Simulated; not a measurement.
# Ru, settings compared

input.yaml:

```yaml
crystal:
  lattice:
    - [0.0, 1.897952, 1.897952]
    - [1.897952, 0.0, 1.897952]
    - [1.897952, 1.897952, 0.0]
  atoms:
    - { symbol: Ru, position: [0.0, 0.0, 0.0] }
  symmetry: { tolerance: 0.0003 }
kpoints:
  mp_grid: { grid: [8, 8, 8], shift: [0, 0, 0] }
magnetization:
  spin_polarized: false
scf:
  occupations: { method: fermi_dirac }
hamiltonian:
  pseudopotentials: { kind: paw }
  xc: r2scan
basis:
  ecutwfc: 500
output:
  forces: true
  stress: true
  eigenvalues: true
relax:
  max_steps: 40
  cell: {}
```

Launch command:

```bash
dft run input.yaml --threads 1 --pin off --max-ram 2560MiB --backend cpu --events-out ev --progress --plain --runs-dir out
```

Origin of the cell: a known structure type with other elements, at an estimated volume, so it need not be a known compound.

The smearing width isn't typed, so it takes its default of 0.1 eV.

Output of this run (shortened):

```
SCF iter   1: F=—  HF=-5890.624889 eV  Δρ=1.17e-2  dr2=4.38e-3  dr2_τ=6.29e-3
SCF iter   2: F=—  HF=-5890.632914 eV  Δρ=5.60e-3  dr2=1.10e-3  dr2_τ=9.57e-5
SCF iter   3: F=—  HF=-5890.633304 eV  Δρ=1.22e-3  dr2=1.22e-4  dr2_τ=3.15e-5
SCF iter   4: F=—  HF=-5890.633283 eV  Δρ=2.04e-4  dr2=2.63e-6  dr2_τ=5.23e-7
SCF iter   5: F=—  HF=-5890.633285 eV  Δρ=1.24e-4  dr2=8.22e-7  dr2_τ=9.33e-8
SCF iter   6: F=-5890.633287 eV  HF=-5890.633287 eV  Δρ=1.34e-5  dr2=4.69e-9  dr2_τ=1.92e-8
relax step   1: F+E_penalty+E_count = -5890.633287 eV  Δ(F+E_penalty+E_count) = +0.000e0 eV  max|allowed force component| = 0.000e0 eV/Å  Δτ_max = 0.0000 Å  P = -3.512 GPa  Ω = 13.674 Å³  (6 […]
relax step   2: F+E_penalty+E_count = -5890.633188 eV  Δ(F+E_penalty+E_count) = +9.879e-5 eV  max|allowed force component| = 0.000e0 eV/Å  Δτ_max = 0.0000 Å  P = +3.985 GPa  Ω = 13.369 Å³  en […]
relax step   3: F+E_penalty+E_count = -5890.635015 eV  Δ(F+E_penalty+E_count) = -1.729e-3 eV  max|allowed force component| = 0.000e0 eV/Å  Δτ_max = 0.0000 Å  P = -0.080 GPa  Ω = 13.529 Å³  en […]
relax step   4: F+E_penalty+E_count = -5890.635018 eV  Δ(F+E_penalty+E_count) = -2.960e-6 eV  max|allowed force component| = 0.000e0 eV/Å  Δτ_max = 0.0000 Å  P = +0.002 GPa  Ω = 13.526 Å³  en […]
relax step   5: F+E_penalty+E_count = -5890.634902 eV  Δ(F+E_penalty+E_count) = +1.166e-4 eV  max|allowed force component| = 0.000e0 eV/Å  Δτ_max = 0.0000 Å  P = -0.006 GPa  Ω = 13.526 Å³  stress off target by 6.11e-3 GPa […]
SCF 5 converged in 4 iterations: F = -5890.634902 eV  dr2 = 8.25e-12
basis re-selected at this cell: Δ(F+E_penalty+E_count) = +1.166e-4 eV, ΔP = -0.008 GPa vs the last step (what re-selecting the basis moved, of the pressure what is left beyond the Pulay corre […]
SCF converged after 4 iterations
Free energy (F): -5890.634902 eV
Harris-Foulkes:  -5890.634902 eV  (|F-HF|=3.46e-11)
Internal energy: -5890.606632 eV  (E = F + TS)
E sigma→0 (E₀):  -5890.620767 eV
Entropy (-TS):   -0.028270 eV (-28.270 meV/atom)
Fermi energy:    23.325265 eV
--- Per-component energies (eV) ---
  E_band       = -66.986728
  E_kinetic    = 514.493371
  E_local      = -1252.714982  (includes V_loc(G=0)·N_el)
  E_nonlocal   = 343.074458
  E_hartree    = 402.444518
  E_xc         = -184.285011
  E_vxc        = -267.000673  (∫ρ·V_xc dr)
  E_paw        = -3478.978875  (= ΣΔE_a)
  E_vpaw       = -228.528760  (= ΣTr[D̂ρ^β])
  E_aug_tail   = 0.000105  (compensation charges beyond the density's cutoff)
  E_vtau       = 18.800783  (kinetic-family band-sum trace: ∫τ·v_τ [+ j·A + Jᵃ·Aᵃ] dr)
  E_ewald      = -2234.329260
  E_core_change = -0.310956  (= ΣΔE_core)
  E_smearing   = -0.028270  (= −TS)
  Σ components = -5890.634902   (vs F -5890.634902, Δ=0.00e0)
--- Forces (eV/Å), atoms counted from 1 ---
  atom   1  Ru    -0.000000    -0.000000    -0.000000
  max |Σ_I F_I| component: 0.0 eV/Å
--- Stress (GPa, compression-positive) ---
       -0.006107      -0.000000      -0.000000
       -0.000000      -0.006107      -0.000000
       -0.000000      -0.000000      -0.006107
  P = ⅓ Tr σ = -0.0061 GPa (-0.061 kbar)
--- Relaxed structure (4 steps of the walk, 3 accepted, 1 SCFs on fresh bases) ---
  F+E_penalty+E_count = -5890.634902 eV   max|allowed force component| = 0.000e0 eV/Å   (the final SCF, on the basis selected at the relaxed cell)
  cell:  # Å, volume = 13.5258 Å³
    - [0.0, 1.891084, 1.891084]
    - [1.891084, 0.0, 1.891084]
    - [1.891084, 1.891084, 0.0]
  atoms:
    - { symbol: Ru, position: [0.0, 0.0, 0.0] }
```

The same input was run again with these changes:

1. `kpoints.mp_grid.grid` [8, 8, 8] → [4, 4, 4]; `crystal.symmetry` { tolerance: 0.0003 } → { detect: false }; `scf.mixing.preconditioner` default → resta
2. `scf.occupations.method` fermi_dirac → tetrahedron_uncorrected; `scf.algorithm` default → direct_min
3. `crystal.lattice` scaled; `scf.max_iter` default → 60

```json
{"run": "base", "end": "converged", "SCF iterations": "30", "volume (Å³/atom)": "13.53", "max force component (eV/Å)": "0.000", "moment (μB)": "–", "ΔE(σ→0) (meV/atom)": "0"}
{"run": "1", "end": "converged", "SCF iterations": "30", "volume (Å³/atom)": "13.55", "max force component (eV/Å)": "0.000", "moment (μB)": "–", "ΔE(σ→0) (meV/atom)": "-12.52"}
{"run": "2", "end": "input refused", "SCF iterations": "0", "volume (Å³/atom)": "–", "max force component (eV/Å)": "–", "moment (μB)": "–", "ΔE(σ→0) (meV/atom)": "–"}
{"run": "3", "end": "converged", "SCF iterations": "166", "volume (Å³/atom)": "13.53", "max force component (eV/Å)": "0.000", "moment (μB)": "–", "ΔE(σ→0) (meV/atom)": "–"}
```

Energies are compared only where functional, datasets, charge and starting cell are the same.

Not properties of the system: run 1 (too coarse or loose: `kpoints.mp_grid.grid` = [4, 4, 4]).

Caveats of the base run: no moments, though an odd count or open d shells may carry them; the k mesh is coarse if the cell is a metal; the relaxation held the start's symmetry, so the end may be a saddle point.

Run 3: the electronic state may be unstable; the program can leave such a cell on a higher state.

Time of the base run: 2.4 s of wall time on 1 CPU thread(s) of a shared host, from the program's own first density.
